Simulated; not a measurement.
input.yaml

```yaml
crystal:
  lattice:
    - [-2.1411308519, 2.1411308519, 2.1411308519]
    - [2.1411308519, -2.1411308519, 2.1411308519]
    - [2.1411308519, 2.1411308519, -2.1411308519]
  atoms:
    - { symbol: Yb, position: [0.0, 0.0, 0.0] }
hamiltonian:
  xc: blyp
  pseudopotentials:
    kind: paw
    paw:
      Yb: "pseudopotentials/Yb.paw"
basis:
  ecutwfc: 420
  fft_grid_basis: typed
kpoints:
  mp_grid: { grid: [12, 12, 12], shift: [0, 0, 0] }
magnetization:
  spin_polarized: false
scf:
  occupations: { method: fermi_dirac, width: 0.1 }
  lower_state_search: "off"
output:
  stress: true
  write_density: true
  write_potential: true
  elf: true
  volumetric_format: npy
```

Output

```
Engine: dft, aarch64-unknown-linux-gnu
Pseudopotentials: kind: paw
Pseudopotential: Yb, paw, valence charge 24, recommended cutoff 420 eV (normal) 
Functional definition: BLYP
  parameter beta = 0.0042
  parameter a = 0.04918
  parameter b = 0.132
  parameter c = 0.2533
  parameter d = 0.349
  exchange = b88_x(beta = beta)
  correlation = lyp_c(a = a, b = b, c = c, d = d)
Crystal: 1 atoms, lattice volume = 39.264 Å³
Basis set: ecut = 420 eV, 767 PW (Γ), exchange–correlation on 50×50×50 points (8 copies of the dense FFT grid, shifted against one another)
Bands: 16, of which v1, the nominal top of the filled ones, is band 12 counted from 1 (11 counted from 0)
Symmetry: 48 space group operations
Space group: Im-3m (ITA 229), of the structure as read, at distance tolerance 3.4e-5 Å
k-points: 72 of 1728
Non-local potential: Yb, projectors of the file, l = 0: 3, l = 1: 2, l = 2: 2, l = 3: 3
PAW form: soft (Blöchl's): semilocal exchange-correlation on the pseudo side does not see the compensation charge
PAW frozen core: Yb, regenerated for the run's functional, and the local potential with it (the file was generated under x = pbe(κ = 0.804, μ = 0.2195149727645171), c = pbe(β = 0.06672455060314922))
PAW one-centre angular grid: Yb, 590 points (default); XC on 64 Gauss nodes
Initial density: superposition of atomic densities (neutral atoms: chi_scale 0, normalization atom), corrected by the library's trained network
Initial wavefunctions: pseudopotential atomic-orbital guess
Functional: x = b88, c = lyp
SCF iter   1: F=—  HF=-13818.351034 eV  |F-HF|=—  |Δ(HF+E_count)|=         —  Δρ=5.02e-3  dr2=1.08e-2  ethr=1.77e-3  ⟨swp⟩=5.3  Hψ=5488  notcnv=0
SCF iter   2: F=—  HF=-13818.346244 eV  |F-HF|=—  |Δ(HF+E_count)|=   4.79e-3  Δρ=3.42e-3  dr2=5.98e-3  ethr=4.50e-5  ⟨swp⟩=2.0  Hψ=2547  notcnv=0
SCF iter   3: F=—  HF=-13818.345264 eV  |F-HF|=—  |Δ(HF+E_count)|=   9.80e-4  Δρ=2.33e-3  dr2=3.25e-3  ethr=2.49e-5  ⟨swp⟩=1.9  Hψ=1628  notcnv=0
SCF iter   4: F=—  HF=-13818.345573 eV  |F-HF|=—  |Δ(HF+E_count)|=   3.09e-4  Δρ=6.84e-4  dr2=1.50e-4  ethr=1.36e-5  ⟨swp⟩=2.0  Hψ=1739  notcnv=0
SCF iter   5: F=—  HF=-13818.345525 eV  |F-HF|=—  |Δ(HF+E_count)|=   4.82e-5  Δρ=2.03e-4  dr2=9.61e-6  ethr=6.27e-7  ⟨swp⟩=2.0  Hψ=2026  notcnv=0
SCF iter   6: F=—  HF=-13818.345509 eV  |F-HF|=—  |Δ(HF+E_count)|=   1.56e-5  Δρ=1.56e-4  dr2=9.62e-6  ethr=4.00e-8  ⟨swp⟩=3.0  Hψ=2574  notcnv=0
SCF iter   7: F=—  HF=-13818.345509 eV  |F-HF|=—  |Δ(HF+E_count)|=   1.40e-7  Δρ=2.04e-5  dr2=1.38e-7  ethr=4.00e-8  ⟨swp⟩=3.0  Hψ=1957  notcnv=0
SCF iter   8: F=-13818.345509 eV  HF=-13818.345509 eV  |F-HF|=1.79e-8  |Δ(HF+E_count)|=   1.96e-7  Δρ=6.29e-6  dr2=1.36e-8  ethr=4.17e-10  ⟨swp⟩=10.9  Hψ=10007  notcnv=0
SCF 1 converged in 8 iterations: F = -13818.345509 eV  dr2 = 1.36e-8
SCF converged after 8 iterations
Free energy (F): -13818.345509 eV
Harris-Foulkes:  -13818.345509 eV  (|F-HF|=1.79e-8)
Internal energy: -13818.272086 eV  (E = F + TS)
E sigma→0 (E₀):  -13818.308798 eV
Entropy (-TS):   -0.073423 eV (-73.423 meV/atom)
Fermi energy:    10.090674 eV
--- Per-component energies (eV) ---
  E_band       = -18.171542
  E_kinetic    = 352.011074
  E_local      = -6466.901118  (includes V_loc(G=0)·N_el)
  E_nonlocal   = 548.196389
  E_hartree    = 2813.610150
  E_xc         = -159.592817
  E_vxc        = -198.404409  (∫ρ·V_xc dr)
  E_paw        = -7381.246043  (= ΣΔE_a)
  E_vpaw       = 119.703720  (= ΣTr[D̂ρ^β])
  E_aug_tail   = 0.000003  (compensation charges beyond the density's cutoff)
  E_ewald      = -3524.365962
  E_core_change = 0.016237  (= ΣΔE_core)
  E_smearing   = -0.073423  (= −TS)
  E_closure    = 0.000000  (closes the sum)
  Σ components = -13818.345509   (vs F -13818.345509, Δ=0.00e0)
--- Stress (GPa, compression-positive) ---
       -1.183093       0.000000      -0.000000
        0.000000      -1.183093      -0.000000
       -0.000000       0.000000      -1.183093
  P = ⅓ Tr σ = -1.1831 GPa (-11.831 kbar)
--- Band table (eV; the first three rows and the last of 72) ---
  k-point 0: bands = ["-41.7727", "-14.0522", "-14.0522", "-14.0522", "5.1352", "9.4970", "9.4970", "9.4970", "9.5979", "9.5979", "9.5979", "9.6211", "12.7035", "12.7035", "12.7035", "14.4218"]
  k-point 1: bands = ["-41.7718", "-14.0698", "-14.0580", "-14.0521", "5.2922", "9.4981", "9.4987", "9.5009", "9.5932", "9.5956", "9.5956", "9.6143", "12.5815", "12.6316", "12.8621", "14.2448"]
  k-point 2: bands = ["-41.7697", "-14.1176", "-14.0740", "-14.0521", "5.7474", "9.5017", "9.5023", "9.5124", "9.5815", "9.5815", "9.5907", "9.6069", "12.2769", "12.3048", "13.3257", "14.0521"]
  k-point 71: bands = ["-41.7511", "-14.2366", "-14.2366", "-14.2366", "9.4918", "9.5259", "9.5259", "9.5259", "9.6102", "9.6102", "9.6102", "9.6784", "9.6784", "14.8532", "14.8532", "14.8532"]
```

The BLYP equation of state behind this took 2.2 s on 2 threads of Arm Neoverse V1. The host was shared with other jobs. The program was a development build.
